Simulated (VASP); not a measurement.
**Results of a VASP single-point calculation on TlCl (strained rocksalt)**

POSCAR

```
Tl Cl
 1.0000000000000000
     0.0000000000000000    3.2163560531000002    3.2163560531000002
     3.3417939391000000    0.0000000000000000    3.2163560531000002
     3.3417939391000000    3.2163560531000002    0.0000000000000000
 Tl  Cl
   1   1
Cartesian
  0.0000000000000000  0.0000000000000000  0.0000000000000000
  3.3417939391000000  3.2163560530999997  3.2163560530999997
```

The gap between bands v and c is 2.53 eV and the least direct gap is 2.53 eV.

Band v is the last that the valence electrons fill when counted band by band, and c is the next. Levels in eV from the top of v:

| point | v−1 | v | c | c+1 |
| --- | --- | --- | --- | --- |
| Γ | -1.71 | -1.59 | 6.53 | 6.99 |
| X | -2.19 | -2.00 | 5.10 | 5.91 |
| K | -1.88 | -1.28 | 4.37 | 5.09 |
| L | -1.51 | 0.00 | 2.53 | 4.73 |
| W | -2.52 | -1.00 | 4.39 | 5.20 |

Which of these levels of theory gave these results?
A. HSE06
B. r²SCAN
C. PBEsol
D. PBE
E. LDA
F. PBE0
G. PBE with spin–orbit coupling

D.

The INCAR was:

```
LCHARG = .FALSE.
EDIFF = 1E-7
LWAVE = .FALSE.
IBRION = -1
PREC = Accurate
NELM = 120
NBANDS = 17
ENCUT = 520
ISIF = 2
NSW = 0
LASPH = .TRUE.
ISMEAR = -1
LREAL = .FALSE.
GGA = PE
SIGMA = 0.02
```

Cost: the PBE single point behind this (2 atoms in its input) needed 27 s (wall time) on one MPI rank of Intel Xeon 6975P-C. Command: `mpirun -np 1 vasp_std`. The host was shared with other jobs, which can slow a run.
